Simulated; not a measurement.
Single point with BLYP, no spin polarisation. Cutoff 420 eV, PAW datasets, 5×4×4 (shifted by 0.5, 0.5, 0.5 steps) k mesh, fermi-dirac filling (width 0.1 eV).

Computed maps in the lattice plane spanned by a (left to right, 4.46 Å, 14 points from zero) and b (bottom to top, 4.58 Å, 14 points from zero), 91° apart, at height 0.512 along c. The fields are smooth PAW ones with compensation charges, not the true ones near nuclei.

Valence density. Digits on a logarithmic scale: 0 up to 0.03 e/Å³, each further digit a factor of 1.6, 9 from 1.3 e/Å³ up:
```
56788765445544
68999975444444
69999996544445
69999996544445
68999985544445
56899865445555
55666555556655
54455445679986
64444445799998
65444456999999
64444456999999
54444446899998
54444445689986
45566554566655
```

ELF. Ten even steps from '0' (0.21) to '9' (0.68):
```
10144101210012
02799710111111
06945950111110
07923950110010
03999820111111
10366201211112
21000012100001
12100121015520
01111110279982
00111100594496
00111100693396
01111110389982
01100110026620
21000012000001
```

Problem. The cell is InRu. Which atoms lie within 0.2 Å of this plane, and where (fractions of a and b)?

Solution. Ru at (0.75, 0.24), Ru at (0.25, 0.74). The whole cell:
```
In Ru
1.0
    -0.03795    4.45656    0.01399
     4.57734   -0.03795    0.03900
     2.22423    2.19300   -5.24926
In Ru
2 2
Direct
  0.39154 0.38360 0.23960
  0.61894 0.61130 0.76044
  0.75090 0.24492 0.51227
  0.24777 0.74495 0.50421
```

Origin: a cell with a point defect, so it need not be a known compound. Caveats: many states at the Fermi level without spin polarisation, so a magnetic state may lie lower; the k mesh is coarse if the cell is a metal; atoms or cell far from equilibrium.

Timing: the run behind this (4 atoms in its input) took 39 s of wall time on 2 threads (processor not recorded). The program was a development build.
